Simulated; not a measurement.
CdI2 in the CdCl2 structure, relaxed with r2SCAN+rVV10: 9 runs, each a construction of maximally localised Wannier functions. Space group R-3m (No. 166), trigonal; a = 4.251 Å, c = 20.679 Å in the conventional setting, 35.95 Å³ an atom. Cd is surrounded by 6 I at 2.99 Å; I is surrounded by 3 Cd at 2.99 Å. The calculation is spin-unpolarised, and the structure need not be a phase that has been made.

```
Cd I
1.0
     2.12527    1.22703    6.89297
    -2.12527    1.22703    6.89297
     0.00000   -2.45405    6.89297
Cd I
1 2
Direct
  0.00000 0.00000 0.00000
  0.25034 0.25034 0.25034
  0.74966 0.74966 0.74966
```

Windows count from the top of the filled bands; a dash means that no such window was set (without an outer window there is no disentanglement). Rows marked drawn have settings drawn at random (some not listed).

```
functional  SCF mesh  trial orbitals  functions   mesh  window (eV)  frozen (eV)  settings  Ω total (Å²)  Ω invariant (Å²)  largest spread (Å²)  least projectability  interpolation miss of the model's filled bands (eV, to the nearest computed level)
       PBE     6×6×6        I s, I p          8  4×4×4            –            –    chosen         15.20             13.45                 2.00                  0.81                                                                               0.088
       PBE     6×6×6        I s, I p          8  6×6×6            –            –    chosen         16.04             14.37                 2.08                  0.81                                                                               0.024
       PBE     6×6×6             I p          6  4×4×4            –            –    chosen         15.31             15.03                 2.55                  0.79                                                                               0.101
       PBE     6×6×6       Cd d, I p         11  4×4×4            –            –    chosen         17.56             17.03                 2.39                  0.79                                                                               0.101
       PBE     6×6×6            Cd d          5  4×4×4            –            –    chosen          4.06              4.04                 1.09                  0.90                                                                               0.002
    r2SCAN     6×6×6        I s, I p          8  4×4×4            –            –    chosen         14.83             13.07                 1.96                  0.84                                                                               0.075
    r2SCAN     6×6×6            Cd d          5  4×4×4            –            –    chosen          4.05              4.03                 1.11                  0.89                                                                               0.002
     HSE06     4×4×4        I s, I p          8  4×4×4            –            –    chosen         14.73             12.99                 1.97                  0.85                                                                                   –
       PBE     6×6×6        I s, I p          8  2×2×2            –            –     drawn         12.11             10.30                 1.65                  0.83                                                                               0.512
```

For I s, I p with PBE the spread goes 15.20 Å² (4×4×4), 16.04 Å² (6×6×6): finite differences on a coarse mesh understate it.

Spin-orbit coupling is left out, which matters wherever the heavy atoms make up the band edges.

Run times: 9 timed runs behind this (inputs of 3 atoms) took 3.5 s to 2.2 min of wall time each (median 4.2 s), on 4 threads of Arm Neoverse V2. Launch command: `dft run input.yaml --threads 4 --pin off --max-ram 3686MiB --backend cpu --events-out ev --progress --plain --runs-dir out`. The hosts were shared, so the times are rough. The program was a development build.
